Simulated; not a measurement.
Theory: DFT PBE, scalar-relativistic, plane waves, PAW. Settings: cutoff 420 eV, Γ-centred meshes spaced at most about 0.3 Å⁻¹, and about 0.25 Å⁻¹ or finer for metals (2π included), Gaussian smearing. No spin polarisation.

Temperature and zero-point effects are left out.

Two forms of Si4BW were relaxed alike.

1.

```cif
data_structure
_symmetry_space_group_name_H-M 'P4/mmm'
_symmetry_Int_Tables_number 123
_cell_length_a 5.5716
_cell_length_b 5.5716
_cell_length_c 3.0446
_cell_angle_alpha 90.000
_cell_angle_beta 90.000
_cell_angle_gamma 90.000
_cell_volume 94.51
loop_
_atom_site_label
_atom_site_type_symbol
_atom_site_symmetry_multiplicity
_atom_site_Wyckoff_symbol
_atom_site_fract_x
_atom_site_fract_y
_atom_site_fract_z
_atom_site_occupancy
Si1 Si 4 j 0.25173 0.25173 0.00000 1
B1 B 1 c 0.50000 0.50000 0.00000 1
W1 W 1 b 0.00000 0.00000 0.50000 1
```

2.

```cif
data_structure
_symmetry_space_group_name_H-M 'P4/mmm'
_symmetry_Int_Tables_number 123
_cell_length_a 3.7699
_cell_length_b 3.7699
_cell_length_c 5.8891
_cell_angle_alpha 90.000
_cell_angle_beta 90.000
_cell_angle_gamma 90.000
_cell_volume 83.70
loop_
_atom_site_label
_atom_site_type_symbol
_atom_site_symmetry_multiplicity
_atom_site_Wyckoff_symbol
_atom_site_fract_x
_atom_site_fract_y
_atom_site_fract_z
_atom_site_occupancy
Si1 Si 4 i 0.50000 0.00000 0.71160 1
B1 B 1 d 0.50000 0.50000 0.50000 1
W1 W 1 a 0.00000 0.00000 0.00000 1
```

Problem. Which would you expect to be lower, and how large is the difference?

Solution. Cell 2 is lower, by 130 meV/atom. Cell 1 has space group P4/mmm (No. 123), 15.8 Å³/atom and no gap on its mesh; cell 2 has space group P4/mmm (No. 123), 13.9 Å³/atom and no gap. Counting Si or W atoms around B (for each partner element, those within 1.25 times its shortest distance or 1.15 times the sum of covalent radii, where it is the nearest in units of that sum or under 1.3), cell 1 has B 4 and cell 2 has B 8. Cell 2 holds Si–Si pairs (shortest 2.49 Å); in cell 1 the shortest Si–Si distance is 2.77 Å, near bonding range too. The denser one is the lower, and pressure would at first widen the difference. Even the lower one lies +0.36 eV/atom against the reference forms of the elements (uncorrected), so neither is stable at this level. In cell 1, Si has 1 B at 1.96 Å and 2 W at 2.50 Å; B has 4 Si at 1.96 Å; around W lie 8 Si at 2.50 Å and 2 W at 3.04 Å. In cell 2, around Si lie 2 B at 2.26 Å, 1 Si at 2.49 Å, 2 W at 2.54 Å and 4 Si at 2.67 Å; around B lie 8 Si at 2.26 Å; W has 8 Si at 2.54 Å. Both come from invented guesses. Shaken at random and relaxed again, cell 1 falls into a cell with space group P4/m (No. 83), 244 meV/atom lower and the lowest form computed, so it is a saddle point or a shallow minimum.

Spin–orbit coupling, which can matter for W, is left out. Cells without such a test can be saddle points. Some candidate types were left out of the draw beforehand, so a known form may be missing.
